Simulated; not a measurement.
The system is TaSi2.

```
Ta Si
1.0
     4.78000    0.00000    0.00000
    -2.39000    4.13960    0.00000
     0.00000    0.00000    6.56400
Ta Si
3 6
Direct
  0.00000 0.50000 0.16667
  0.50000 0.50000 0.83333
  0.50000 0.00000 0.50000
  0.33330 0.16665 0.16667
  0.16665 0.83335 0.83333
  0.83335 0.66670 0.50000
  0.66670 0.83335 0.16667
  0.83335 0.16665 0.83333
  0.16665 0.33330 0.50000
```

Base run:

* Program: an electronic-structure code
* Functional: r2SCAN
* Potentials or basis: built-in PAW
* Cutoff: 500 eV (not typed: the program's choice for these potentials)
* k mesh: 5 × 5 × 3
* Occupations: fermi-dirac, width 0.05 eV
* Spin: no spin polarisation

Its results: band gap on the k mesh none (metal or under the smearing width); pressure 0.2 GPa; largest force 0.843 eV/Å.

Problem. The run is repeated on the same cell with these changes: hubbard terms from none to Ta d U = 5 eV; hubbard projectors from none to ortho-atomic (the default). What comes out?

Solution. Band gap on the k mesh none (metal or under the smearing width); pressure 1.9 GPa; largest force 0.923 eV/Å.

Caveats: the cell's inner coordinates are idealised or old, which leaves forces on the atoms; the PAW data sets come from PBE, with cores solved anew for the run's functional, which leaves a small shift of forces and pressure; U without spin polarisation on a metal has little footing (some runs); the U is typed as a test and isn't derived for this compound (some runs).

Wall-clock times with 9 atoms in the input: r2SCAN+U single point, 6.6 s; r2SCAN single point, 6.8 s. They ran on 4 threads of Arm Neoverse V1. Launch command: `dft run input.yaml --threads 4 --pin off --max-ram 11264MiB --backend cpu --events-out ev --progress --plain --runs-dir out`. The times give a sense of scale, and aren't a controlled comparison. The hosts were shared, so the times are rough. The program was a development build.
